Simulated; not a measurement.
**HfN (rocksalt): a single-point run**

Aim: a sound single-point run of HfN (rocksalt). The structure is shown as the input types it.

Program: an electronic-structure code. Level of theory: DFT PBE, spin-orbit coupling, plane waves, PAW. These are calculated values, not measurements.

## Step 1: The structure to begin with

The structure is cubic, space group Fm-3m (No. 225). Conventional cell: a = 3.636 Å, b = 3.636 Å, c = 3.636 Å, α = 90.00°, β = 90.00°, γ = 90.00°. Around Hf (site symmetry m-3m) lie 6 N at 1.82 Å. Around N (site symmetry m-3m) lie 6 Hf at 1.82 Å.

Coordinates:

```cif
data_structure
_symmetry_space_group_name_H-M 'P 1'
_symmetry_Int_Tables_number 1
_cell_length_a 2.5712
_cell_length_b 2.5712
_cell_length_c 2.5712
_cell_angle_alpha 60.000
_cell_angle_beta 60.000
_cell_angle_gamma 60.000
_cell_volume 12.02
loop_
_atom_site_label
_atom_site_type_symbol
_atom_site_fract_x
_atom_site_fract_y
_atom_site_fract_z
_atom_site_occupancy
Hf1 Hf 0.50000 0.50000 0.50000 1
N1 N 0.00000 0.00000 0.00000 1
```

## Step 2: Input and run

The input, input.yaml:

```yaml
crystal:
  lattice:
    - [0.0, 1.81810978, 1.81810978]
    - [1.81810978, 0.0, 1.81810978]
    - [1.81810978, 1.81810978, 0.0]
  atoms:
    - { symbol: Hf, position: [0.5, 0.5, 0.5] }
    - { symbol: "N", position: [0.0, 0.0, 0.0] }
basis:
  ecutwfc: 420
  ecutrho_ratio: 4
kpoints:
  mp_grid: { grid: [12, 12, 12] }
hamiltonian:
  xc: pbe
scf:
  occupations: { method: gaussian, width: 0.05 }
  max_iter: 100
output:
  forces: true
  stress: true
magnetization:
  noncollinear: true
  spin_orbit: true
```

The run is started by

```console
$ dft run input.yaml --threads 4 --pin off --max-ram 7168MiB --backend cpu --events-out ev --progress --plain --runs-dir out
```

Q: Will this input give a usable result? If not, why, and what should change?

This run ends as converged. It gives a pressure of 714 GPa, which is large; a structure far from rest gives such values too, whatever the setting.

The structure is squeezed far below its natural size. The shortest distance in the input is 1.82 Å, between atoms 1 (Hf) and 2 (N).

What to do: use the intended lattice or bond lengths.

Cost: one of the runs behind this, the PBE single point with spin-orbit coupling (2 atoms in its input), took 4.1 s of wall time on 4 threads of Arm Neoverse V1, with a peak memory of 0.53 GiB. The host was shared with other jobs. The program was a development build.
